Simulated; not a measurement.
**LuAs: the band gap up the ladder of functionals**

An exercise on one series of results from a longer session: the logs are not shown, and one member is left open.

Program: an electronic-structure code. PAW datasets, plane waves. Values at 0 K without nuclear motion; spin polarisation is off, and the phase may be a hypothetical one.

## The system as given

The cell was relaxed beforehand with r2SCAN.

It is cubic, F-43m (No. 216); conventional cell a = 6.311 Å, 31.42 Å³ an atom. Lu has 4 As at 2.73 Å; As has 4 Lu at 2.73 Å.

As a file:

```
Lu As
1.0
     0.00000    3.15538    3.15538
     3.15538    0.00000    3.15538
     3.15538    3.15538    0.00000
Lu As
1 1
Cartesian
  0.0000 0.0000 0.0000
  1.5777 1.5777 1.5777
```

Set-up of the first run:

File input.yaml:

```yaml
crystal:
  lattice:
    - [0.0, 3.1553796739, 3.1553796739]
    - [3.1553796739, 0.0, 3.1553796739]
    - [3.1553796739, 3.1553796739, 0.0]
  atoms:
    - { symbol: Lu, position: [0.0, 0.0, 0.0] }
    - { symbol: As, position: [0.25, 0.25, 0.25] }
kpoints:
  mp_grid: { grid: [8, 8, 8] }
  band_path:
    path:
      - [[0.0, 0.0, 0.0], [-0.5, -0.5, -1.065781582336e-33], [-0.375, -0.375, 0.25]]
      - [[-0.375, -3.515437314865e-18, 0.375], [0.0, 0.0, 0.0], [9.436207276992e-18, 9.436207276992e-18, 0.5], [-0.5, -0.25, 0.25], [-0.5, -0.5, -1.065781582336e-33]]
    npoints: 10
hamiltonian:
  xc: pbe
scf:
  occupations: { method: fermi_dirac, width: 0.02 }
  n_extra_bands: 4
output:
  forces: true
  stress: true
  eigenvalues: true
  write_density: true
  write_potential: true
  elf: true
  volumetric_format: npy
```

On the command line:

```
> dft run input.yaml --threads 2 --pin off --max-ram 2211MiB --backend cpu --events-out ev --progress --plain --runs-dir out
```

Steps of the session up to this table: PBE bands along the symmetry lines; r2SCAN; HSE06; PBE+SOC; PBE0 at the same geometry; LDA; DDH-PBE0 at the same geometry; HSE06+SOC at the same geometry; Single point with Hartree-Fock; LC-ωPBE.

One of the session's tables, all rows but one given; the rest of the session is left out.

```
       level  gap (eV)
         PBE      1.65
      r2SCAN      1.98
       HSE06      2.37
     PBE+SOC      1.62
        PBE0      3.05
         LDA      1.54
    DDH-PBE0      2.42
   HSE06+SOC         ?
Hartree-Fock      7.77
     LC-ωPBE      6.85
```

Estimate the missing values for HSE06+SOC.

As computed: gap (eV): 2.35. In the column «gap (eV)» it lies between r2SCAN (1.98) and HSE06 (2.37).

Meshes: PBE 8×8×8, r2SCAN 8×8×8, HSE06 6×6×6, PBE+SOC 8×8×8, PBE0 6×6×6, LDA 8×8×8, DDH-PBE0 6×6×6, HSE06+SOC 4×4×4, Hartree-Fock 6×6×6, LC-ωPBE 6×6×6.

Against HSE06, PBE is short by 0.72 eV, at 69 % of it, and r2SCAN 84 %. PBE0 lies 0.68 eV above HSE06, which differs from it by screening the long-range exchange. The levels disagree on whether the gap is direct.

Limits of these values: Warnings in the runs' records: stress exchange threshold loose, stress scf threshold loose.

Time and hardware: 10 timed runs behind this (inputs of 2 atoms) took 5.8 s to 6.5 min of wall time each (median 3 min), on 2 threads of Arm Neoverse N1. Among them: LDA single point, 5.8 s; PBE band structure, 9.6 s; r2SCAN single point, 20 s; LC-wPBE single point, 2.3 min; PBE0 single point, 3.8 min; HSE06 single point, 4 min. Each time covers all that its run computed. The hosts were shared, and the program was a development build.
